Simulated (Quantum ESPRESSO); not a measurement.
The system is TePd.

```xyz
2
Lattice="4.0348 0.0000 0.0000 -2.0174 3.4942 0.0000 0.0000 0.0000 3.9377" Properties=species:S:1:pos:R:3 pbc="T T T"
Pd    0.0000    0.0000    0.0000
Te    2.0174    1.1647    1.9689
```

Measurements of this composition are mostly on another form, of space group No. 194.

```yaml
Program: Quantum ESPRESSO 7.5
Task: single point
Functional: PBE
Potentials_or_basis: SSSP 1.3 efficiency PBE
Cutoff: 816 eV
Density_cutoff: 5987 eV
k_mesh: 8 × 8 × 7
Occupations: fermi-dirac, width 0.05 eV
Spin: no spin polarisation
```

On this cell: pressure -11.0 GPa; largest force under 0.003 eV/Å; band gap on the k mesh none (metal or under the smearing width).

The same run follows on a disturbed copy (atoms moved at random, drawn with an rms of 0.05 Å):

```
Pd Te
1.0
     4.03477    0.00000    0.00000
    -2.01739    3.49422    0.00000
     0.00000    0.00000    3.93774
Pd Te
1 1
Direct
  0.00834 0.00324 0.98657
  0.65163 0.32947 0.50535
```

What does the disturbed cell give?

The energy (extrapolated to zero smearing) moves by -3.1 meV/atom; pressure -10.8 GPa; largest force 0.110 eV/Å; band gap on the k mesh none (metal or under the smearing width).

Forces in eV/Å, atoms in the order of the input:
```
Pd   0.039  0.015 -0.101
Te  -0.039 -0.015  0.101
```

Stress tensor (GPa, compression positive):
```
 -9.39  -0.50  -0.15
 -0.50  -9.13  -0.06
 -0.15  -0.06 -13.99
```

The energy falls, though the first cell shows no forces: that form is unstable against this distortion, unless noise or another electronic state is at work.

Of two timed runs behind this (PBE single point; inputs of 2 atoms), the shorter took 42 s of wall time and the longer 3.4 min, on one thread of Arm Neoverse V1. Launch command of the longer: `OMP_NUM_THREADS=1 pw.x -in pw.in > pw.out`. The hosts were shared with other jobs, which can slow a run.
